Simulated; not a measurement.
Computed with DFT PBE, scalar-relativistic, plane waves, PAW. All cells share a 420 eV cutoff and Γ-centred k meshes spaced at most about 0.3 Å⁻¹ (about 0.25 or finer for metals, 2π included). No spin polarisation.

Temperature and zero-point effects are left out.

Compare these two cells of ScSn3Se, each relaxed at this level.

A. Space group P-6m2 (No. 187), hexagonal, a = 4.767 Å, c = 6.754 Å. Around Sc lie 3 Se at 2.75 Å and 8 Sn at 3.31–3.38 Å; around Sn on a site of symmetry 3m lie 4 Sn at 3.08–3.15 Å, 3 Se at 3.31 Å, 3 Sc at 3.31 Å and 1 Sn at 3.67 Å; Sn on a site of symmetry -6m2 is surrounded by 6 Sn at 3.15 Å and 2 Sc at 3.38 Å; around Se lie 3 Sc at 2.75 Å and 6 Sn at 3.31 Å.

B. Space group P6/mmm (No. 191), hexagonal, a = 6.127 Å, c = 5.136 Å. Around Sc lie 2 Se at 2.57 Å and 6 Sn at 3.06 Å; Sn is surrounded by 4 Sn at 3.06 Å and 2 Sc at 3.06 Å; around Se lie 2 Sc at 2.57 Å.

Question: Which would you expect to be lower, and how large is the difference?

Answer: A is lower, by 196 meV/atom. A has space group P-6m2 (No. 187), 26.6 Å³/atom and no gap on its mesh; B has space group P6/mmm (No. 191), 33.4 Å³/atom and no gap. Counting Sc or Sn atoms around Se (for each partner element, those within 1.25 times its shortest distance or 1.15 times the sum of covalent radii, where it is the nearest in units of that sum or under 1.3; a plus sign parts groups by distance over the sum of covalent radii), A has Se 3+6 and B has Se 2. The denser one is the lower, and pressure would at first widen the difference. Both come from invented guesses.

A magnetic state wasn't ruled out in cells without spin, among them P-6m2, P6/mmm. Cells relaxed within their symmetry can be saddle points.
